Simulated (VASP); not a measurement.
# InAs (F-43m) in VASP: further runs

Runs on InAs. Level: PBEsol. Tasks: relaxation of cell and atoms, single point.

All numbers are computed with VASP 6.6.1; they aren't measurements. Logs are shortened: lines on timing, memory, paths and dates and some standing lists are left out, and cuts for length are marked.

## Step 1: The structure

It takes space group F-43m (No. 216, cubic). The conventional cell has a = 6.036 Å, b = 6.036 Å, c = 6.036 Å, α = 90.00°, β = 90.00°, γ = 90.00°. In (site symmetry -43m) has 4 As at 2.61 Å as nearest neighbours. Around As (site symmetry -43m) lie 4 In at 2.61 Å.

The cell was built by a generator and needn't be a form met in nature.

## Step 2: Relaxation of cell and atoms, PBEsol

INCAR

```
ALGO = Normal ; EDIFF = 1E-6
EDIFFG = -0.005 ; ENCUT = 600
GGA = PS ; IBRION = 2
ISIF = 3 ; ISMEAR = 0
LASPH = True ; LCHARG = False
LREAL = False ; LWAVE = False
NELM = 80 ; NSW = 100
PREC = Accurate ; SIGMA = 0.1
```

KPOINTS

```
k-points
0
Gamma
  12 12 12
```

POSCAR

```
InAs
1.0
    0.0000000000      3.0180000000      3.0180000000
    3.0180000000      0.0000000000      3.0180000000
    3.0180000000      3.0180000000      0.0000000000
In As
1 1
Direct
    0.0000000000      0.0000000000      0.0000000000
    0.2500000000      0.2500000000      0.2500000000
```

Potentials or basis: VASP PAW PBE potentials, release 64 (In_d, As).

Run with:

```bash
$ cat potpaw_PBE.64/In_d/POTCAR potpaw_PBE.64/As/POTCAR > POTCAR
$ mpirun -np 1 vasp_std > vasp.out
```

OUTCAR:

```text
EDIFF = 1E-6
   EDIFFG = -0.005
   ENCUT = 600
   GGA = PS
   IBRION = 2
   ISIF = 3
   ISMEAR = 0
   LASPH = True
   LREAL = False
   NELM = 80
   NSW = 100
   PREC = Accurate

 ion  position               nearest neighbor table
   1  0.000  0.000  0.000-   2 2.61   2 2.61   2 2.61   2 2.61
   2  0.250  0.250  0.250-   1 2.61   1 2.61   1 2.61   1 2.61

  LATTYP: Found a face centered cubic cell.
 ALAT       =     6.0360000000

  Lattice vectors:

 A1 = (   0.0000000000,   3.0180000000,   3.0180000000)
 A2 = (   3.0180000000,   0.0000000000,   3.0180000000)
 A3 = (   3.0180000000,   3.0180000000,   0.0000000000)

Analysis of symmetry for initial positions (statically):
=====================================================================
 Subroutine PRICEL returns:
 Original cell was already a primitive cell.

 Routine SETGRP: Setting up the symmetry group for a
 face centered cubic supercell.

 Subroutine GETGRP returns: Found 24 space group operations
 (whereof 24 operations were pure point group operations)
 out of a pool of 48 trial point group operations.

The static configuration has the point symmetry T_d .

Analysis of symmetry for dynamics (positions and initial velocities):
=====================================================================
 Subroutine PRICEL returns:
 Original cell was already a primitive cell.

 Routine SETGRP: Setting up the symmetry group for a
 face centered cubic supercell.

 Subroutine GETGRP returns: Found 24 space group operations
 (whereof 24 operations were pure point group operations)
 out of a pool of 48 trial point group operations.

The dynamic configuration has the point symmetry T_d .

 Subroutine INISYM returns: Found 24 space group operations
 (whereof 24 operations are pure point group operations),
 and found     1 'primitive' translations

----------------------------------------------------------------------------------------

                                     Primitive cell

  volume of cell :      54.9778

  direct lattice vectors                    reciprocal lattice vectors
     0.000000000  3.018000000  3.018000000    -0.165672631  0.165672631  0.165672631
     3.018000000  0.000000000  3.018000000     0.165672631 -0.165672631  0.165672631
     3.018000000  3.018000000  0.000000000     0.165672631  0.165672631 -0.165672631

  length of vectors
     4.268096531  4.268096531  4.268096531     0.286953414  0.286953414  0.286953414

  position of ions in fractional coordinates (direct lattice)
     0.000000000  0.000000000  0.000000000
     0.250000000  0.250000000  0.250000000

  ion indices of the primitive-cell ions
   primitive index   ion index
                 1           1
                 2           2

----------------------------------------------------------------------------------------

 KPOINTS: k-points

Automatic generation of k-mesh.
 Grid dimensions read from file:
 generate k-points for:   12   12   12

 Generating k-lattice:

  Cartesian coordinates                     Fractional coordinates (reciprocal lattice)
    -0.013806053  0.013806053  0.013806053     0.083333333  0.000000000  0.000000000
     0.013806053 -0.013806053  0.013806053     0.000000000  0.083333333  0.000000000
     0.013806053  0.013806053 -0.013806053     0.000000000  0.000000000  0.083333333

  Length of vectors
     0.023912785  0.023912785  0.023912785

  Shift w.r.t. Gamma in fractional coordinates (k-lattice)
     0.000000000  0.000000000  0.000000000

 Subroutine IBZKPT returns following result:
 ===========================================

 Found     72 irreducible k-points:

 Following reciprocal coordinates:
            Coordinates               Weight
  0.000000  0.000000  0.000000      1.000000
  0.083333  0.000000  0.000000      8.000000
  0.166667  0.000000  0.000000      8.000000
  0.250000  0.000000  0.000000      8.000000
  0.333333  0.000000  0.000000      8.000000
  0.416667  0.000000  0.000000      8.000000
[... 16 lines left out ...]
  0.500000  0.166667  0.000000     24.000000
 -0.416667  0.166667  0.000000     24.000000
 [... further k-points ...]
   k-points           NKPTS =     72   k-points in BZ     NKDIM =     72   number of bands    NBANDS=     13
   number of dos      NEDOS =    301   number of ions     NIONS =      2
   total plane-waves  NPLWV =  46656
   dimension x,y,z NGX =    36 NGY =   36 NGZ =   36
   dimension x,y,z NGXF=    72 NGYF=   72 NGZF=   72
   ions per type =               1   1
   NGX,Y,Z   is equivalent  to a cutoff of  14.02, 14.02, 14.02 a.u.
   NGXF,Y,Z  is equivalent  to a cutoff of  28.04, 28.04, 28.04 a.u.
 SYSTEM =  unknown system
   PREC   = accura    normal or accurate (medium, high low for compatibility)
   ISTART =      0    job   : 0-new  1-cont  2-samecut
   ICHARG =      2    charge: 1-file 2-atom 10-const
   ISPIN  =      1    spin polarized calculation?
   LNONCOLLINEAR =      F non collinear calculations
   LSORBIT =      F    spin-orbit coupling
   LASPH  =      T    aspherical Exc in radial PAW
   ENCUT  =  600.0 eV  44.10 Ry    6.64 a.u.   8.52  8.52  8.52*2*pi/ulx,y,z
   NELM   =     80;   NELMIN=  2; NELMDL= -5     # of ELM steps
   EDIFF  = 0.1E-05   stopping-criterion for ELM
   LREAL  =      F    real-space projection
   EDIFFG = -.5E-02   stopping-criterion for IOM
   NSW    =    100    number of steps for IOM
   IBRION =      2    ionic relax: 0-MD 1-quasi-New 2-CG
   NFREE  =      1    steps in history (QN), initial steepest desc. (CG)
   ISIF   =      3    stress and relaxation
   ISYM   =      2    0-nonsym 1-usesym 2-fastsym
   POTIM  = 0.5000    time-step for ionic-motion
   TEBEG  =    0.0;   TEEND  =   0.0 temperature during run
   PSTRESS=    0.0 pullay stress
   NELECT =      18.0000    total number of electrons
   NUPDOWN=      -1.0000    fix difference up-down
   EMIN   =  10.00;   EMAX   =-10.00  energy-range for DOS
   EFERMI =   0.00;   METHOD = LEGACY
   ISMEAR =     0;   SIGMA  =   0.10  broadening in eV -4-tet -1-fermi 0-gaus
   EFERMI_NEDOS =   21; number of points for ismear=-14 and -15
   IALGO  =     38    algorithm
   IMIX   =      4    mixing-type and parameters
     AMIX     =   0.40;   BMIX     =  1.00
     AMIX_MAG =   1.60;   BMIX_MAG =  1.00
  volume/ion in A,a.u.               =      27.49       185.50
  Fermi-wavevector in a.u.,A,eV,Ry     =   1.128331  2.132236 17.321990  1.273130
  Thomas-Fermi vector in A             =   2.265020
   LORBIT       =      0    0 simple, 1 ext, 2 COOP (PROOUT), +10 PAW based schemes
   GGA     = PS    functional components
   LHFCALC =     F    Hartree Fock is set to
   AEXX    =    0.0000 exact exchange contribution
   IVDW    =     0    specifies the selected vdW correction
   LEPSILON=     F    determine dielectric tensor
   LRPA    =     F    only Hartree local field effects (RPA)
 conjugate gradient relaxation of ions
 non-spin polarized calculation
 Gauss-broadening in eV      SIGMA  =   0.10
  energy-cutoff  :      600.00
  volume of cell :       54.98
 maximum number of plane-waves:      1856
 NGX is ok and might be reduce to    36
   NGX = 17   NGY = 17   NGZ = 17

--------------------------------------- Ionic step        1  -------------------------------------------

 number of electron      18.0000003 magnetization

 Free energy of the ion-electron system (eV)
  ---------------------------------------------------
  ext. energy  EPLUGINS =         0.00000000
  ---------------------------------------------------
  free energy    TOTEN  =        -8.48346634 eV

  energy without entropy =       -8.48331624  energy(sigma->0) =       -8.48339129

 E-fermi :   4.4860     XC(G=0):  -9.3083

 val. band max:        4.4277001727   @ k =   0.0000   0.0000   0.0000
 cond. band min:       5.2159442892   @ k =   0.0833   0.0000   0.0000
 fundamental gap:      0.7882441165
 Fermi energy:         4.4859709656

 k-point     1 :       0.0000    0.0000    0.0000
  band No.  band energies     occupation
      1      -9.9157      2.00000
      2      -9.9157      2.00000
      3      -9.9157      2.00000
      4      -9.7853      2.00000
      5      -9.7853      2.00000
      6      -7.4986      2.00000
      7       4.1727      1.99999
      8       4.4277      1.59010
      9       4.4277      1.59010
     10       4.4277      1.59010
     11       8.2864      0.00000
     12       8.2864      0.00000
     13       8.2864      0.00000

 k-point     2 :       0.0833    0.0000    0.0000
  band No.  band energies     occupation
      1      -9.9257      2.00000
      2      -9.9129      2.00000
      3      -9.9129      2.00000
      4      -9.7854      2.00000
      5      -9.7854      2.00000
      6      -7.4245      2.00000
      7       3.1262      2.00000
      8       4.3341      1.96826
      9       4.3341      1.96826
     10       5.2159      0.00000
     11       8.3104      0.00000
     12       8.4239      0.00000
     13       8.4239      0.00000
[... 401 lines left out ...]
 VOLUME and BASIS-vectors are now :
 -----------------------------------------------------------------------------
  energy-cutoff  :      600.00
  volume of cell :       57.21
      direct lattice vectors                 reciprocal lattice vectors
     0.000000000  3.058302098  3.058302098    -0.163489408  0.163489408  0.163489408
     3.058302098 -0.000000000  3.058302098     0.163489408 -0.163489408  0.163489408
     3.058302098  3.058302098  0.000000000     0.163489408  0.163489408 -0.163489408

 POSITION                                       TOTAL-FORCE (eV/Angst)
 -----------------------------------------------------------------------------------
      0.00000      0.00000      0.00000         0.000000     -0.000000      0.000000
      1.52915      1.52915      1.52915        -0.000000      0.000000     -0.000000
 -----------------------------------------------------------------------------------
    total drift:                               -0.000000     -0.000000     -0.000000

  FREE ENERGIE OF THE ION-ELECTRON SYSTEM (eV)
  ---------------------------------------------------
  free  energy   TOTEN  =        -8.4893161657 eV

  energy  without entropy=       -8.4891617168  energy(sigma->0) =       -8.48923894

--------------------------------------- Ionic step        3  -------------------------------------------

 number of electron      18.0000003 magnetization

 Free energy of the ion-electron system (eV)
  ---------------------------------------------------
  ext. energy  EPLUGINS =         0.00000000
  ---------------------------------------------------
  free energy    TOTEN  =        -8.49088515 eV

  energy without entropy =       -8.49073204  energy(sigma->0) =       -8.49080859

 E-fermi :   4.2168     XC(G=0):  -9.1901

 val. band max:        4.1562638886   @ k =   0.0000   0.0000   0.0000
 cond. band min:       4.8660363246   @ k =   0.0833   0.0000   0.0000
 fundamental gap:      0.7097724360
 Fermi energy:         4.2168412623

 k-point     1 :       0.0000    0.0000    0.0000
  band No.  band energies     occupation
      1     -10.1323      2.00000
      2     -10.1323      2.00000
      3     -10.1323      2.00000
      4     -10.0131      2.00000
      5     -10.0131      2.00000
      6      -7.5957      2.00000
      7       3.7646      2.00000
      8       4.1563      1.60839
      9       4.1563      1.60839
     10       4.1563      1.60839
     11       8.0032      0.00000
     12       8.0032      0.00000
     13       8.0032      0.00000

 k-point     2 :       0.0833    0.0000    0.0000
  band No.  band energies     occupation
      1     -10.1411      2.00000
      2     -10.1298      2.00000
      3     -10.1298      2.00000
      4     -10.0132      2.00000
      5     -10.0132      2.00000
      6      -7.5252      2.00000
      7       2.8116      2.00000
      8       4.0670      1.96590
      9       4.0670      1.96590
     10       4.8660      0.00000
     11       8.0183      0.00000
     12       8.1357      0.00000
     13       8.1357      0.00000
[... 365 lines left out ...]
 VOLUME and BASIS-vectors are now :
 -----------------------------------------------------------------------------
  energy-cutoff  :      600.00
  volume of cell :       56.49
      direct lattice vectors                 reciprocal lattice vectors
     0.000000000  3.045384824  3.045384824    -0.164182863  0.164182863  0.164182863
     3.045384824 -0.000000000  3.045384824     0.164182863 -0.164182863  0.164182863
     3.045384824  3.045384824  0.000000000     0.164182863  0.164182863 -0.164182863

 POSITION                                       TOTAL-FORCE (eV/Angst)
 -----------------------------------------------------------------------------------
      0.00000      0.00000      0.00000        -0.000000     -0.000000     -0.000000
      1.52269      1.52269      1.52269         0.000000      0.000000      0.000000
 -----------------------------------------------------------------------------------
    total drift:                               -0.000000     -0.000000     -0.000000

  FREE ENERGIE OF THE ION-ELECTRON SYSTEM (eV)
  ---------------------------------------------------
  free  energy   TOTEN  =        -8.4908851499 eV

  energy  without entropy=       -8.4907320355  energy(sigma->0) =       -8.49080859

 reached required accuracy - stopping structural energy minimisation
```

It took 54 s on 1 thread of Intel Xeon 6975P-C (Granite Rapids), shared host; peak memory 0.26 GiB.

What came out:

```yaml
Free_energy: -8.4909 eV
Relaxed_volume: 28.24 Å³/atom
Relaxed_cell: a = 4.307 Å, b = 4.307 Å, c = 4.307 Å, α = 60.00°, β = 60.00°, γ = 60.00°
Space_group_after_relaxing_to_0.05_Å: F-43m (No. 216)
Energy_gained_by_relaxing: 3.7 meV/atom
Ionic_steps: 3
Pressure_after_relaxing: 0.0 GPa
Band_gap_on_the_k_mesh: none (metal or under the smearing width)
```

Step by step:
| step | energy change (eV) | largest force (eV/Å) | pressure (GPa) | volume (Å³) |
| --- | --- | --- | --- | --- |
| 1 | 0.0000 | 0.0000 | 1.61 | 54.98 |
| 2 | -0.0058 | 0.0000 | -0.70 | 57.21 |
| 3 | -0.0074 | 0.0000 | 0.01 | 56.49 |

Final structure:
```cif
data_structure
_symmetry_space_group_name_H-M 'P 1'
_symmetry_Int_Tables_number 1
_cell_length_a 4.3068
_cell_length_b 4.3068
_cell_length_c 4.3068
_cell_angle_alpha 60.000
_cell_angle_beta 60.000
_cell_angle_gamma 60.000
_cell_volume 56.49
loop_
_atom_site_label
_atom_site_type_symbol
_atom_site_fract_x
_atom_site_fract_y
_atom_site_fract_z
_atom_site_occupancy
In1 In 0.00000 0.00000 0.00000 1
As1 As 0.25000 0.25000 0.25000 1
```

Caveat: the PAW data sets were made with another functional, which shifts forces and pressure a little; this crystal is a semiconductor, whose small gap the functional closes, so the metal is an error of the method.

## Step 3: Single point, PBEsol, non-collinear spin, zero start, spin-orbit coupling

INCAR

```
SYSTEM = InAs
  PREC = Accurate
  ENCUT = 520
  EDIFF = 1E-7
  ISMEAR = 0
  SIGMA = 0.1
  LREAL = .FALSE.
  LASPH = .TRUE.
  NELM = 150
  ALGO = Fast
  ISIF = 2
  LWAVE = .FALSE.
  LCHARG = .TRUE.
  MAGMOM = 0 0 0 0 0 0
  LORBIT = 11
  LSORBIT = .TRUE.
  GGA_COMPAT = .FALSE.
  LORBMOM = .TRUE.
  GGA = PS
  LVHAR = .TRUE.
  NBANDS = 30
```

KPOINTS

```
Automatic mesh
0
G
  12 12 12
  0 0 0
```

POSCAR

```
InAs
1.0
    0.0000000000      3.0438898535      3.0438898535
    3.0438898535      0.0000000000      3.0438898535
    3.0438898535      3.0438898535      0.0000000000
In As
1 1
Direct
    0.0000000000      0.0000000000      0.0000000000
    0.2500000000      0.2500000000      0.2500000000
```

Potentials or basis: VASP PAW PBE potentials, release 64 (In_d, As).

Run with:

```bash
$ cat potpaw_PBE.64/In_d/POTCAR potpaw_PBE.64/As/POTCAR > POTCAR
$ mpirun -np 1 vasp_ncl > vasp.out
```

It took 4 min on 1 thread of Intel Xeon 6975P-C (Granite Rapids), shared host; peak memory 0.49 GiB.

Results (log left out):

```
Free energy                                           : -8.5401 eV
Pressure                                              : 0.0 GPa
Net moment                                            : 0.00 μB per cell
Valence electrons inside the program's atomic spheres : In 11.46; As 2.79
```

Moments on the atoms (μB; x, y, z):
```
In  0.00 0.00 0.00
As  0.00 0.00 0.00
```

Caveat: the PAW data sets were made with another functional, which shifts forces and pressure a little.
